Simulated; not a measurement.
Theory: DFT PBE, scalar-relativistic, plane waves, PAW. All cells share a 420 eV cutoff and Γ-centred k meshes spaced at most about 0.3 Å⁻¹ (about 0.25 or finer for metals, 2π included). No spin polarisation.

Temperature and zero-point effects are left out.

Question: Order these relaxed structures of TiGe2W4 by energy, lowest first, with the energy over the lowest of them.
A.

Space group P4_2/mnm (No. 136). a = 7.348 Å, b = 7.348 Å, c = 4.391 Å, α = 90.00°, β = 90.00°, γ = 90.00°
```json
{"atom": "Ti", "site": "2a", "symmetry": "m.mm", "x": "0.0000", "y": "0.0000", "z": "0.0000"}
{"atom": "Ge", "site": "4g", "symmetry": "m.2m", "x": "0.3067", "y": "0.6933", "z": "0.0000"}
{"atom": "W", "site": "8i", "symmetry": "m..", "x": "0.1133", "y": "0.6388", "z": "0.5000"}
```

B.

Space group P-4m2 (No. 115). a = 3.735 Å, b = 3.735 Å, c = 8.623 Å, α = 90.00°, β = 90.00°, γ = 90.00°
| atom | site | symmetry | x | y | z |
| --- | --- | --- | --- | --- | --- |
| Ti | 1b | -4m2 | 0.5000 | 0.5000 | 0.0000 |
| Ge | 2g | 2mm. | 0.5000 | 0.0000 | 0.7605 |
| W | 2g | 2mm. | 0.5000 | 0.0000 | 0.2461 |
| W | 1c | -4m2 | 0.5000 | 0.5000 | 0.5000 |
| W | 1d | -4m2 | 0.0000 | 0.0000 | 0.5000 |

C.

Space group I4/mcm (No. 140). a = 9.866 Å, b = 9.866 Å, c = 4.855 Å, α = 90.00°, β = 90.00°, γ = 90.00°
```
atom  site  symmetry       x       y       z
  Ti    4a       422  0.0000  0.0000  0.7500
  Ge    8h      m.2m  0.8610  0.3610  0.0000
   W   16k       m.. 0.7258  0.5894  0.0000
```

Answer: A (0 meV/atom), C (119 meV/atom), B (156 meV/atom). Counting Ti or W atoms around Ge (for each partner element, those within 1.25 times its shortest distance or 1.15 times the sum of covalent radii, where it is the nearest in units of that sum or under 1.3; a plus sign parts groups by distance over the sum of covalent radii): A has Ge 6+3; C has Ge 8; B has Ge 10. All come from invented guesses. Even the lowest of the cells shown lies +0.23 eV/atom against the elements.

Spin–orbit coupling, which can matter for W, is left out. Cells relaxed within their symmetry can be saddle points. Some candidate types were left out of the draw beforehand, so a known form may be missing.
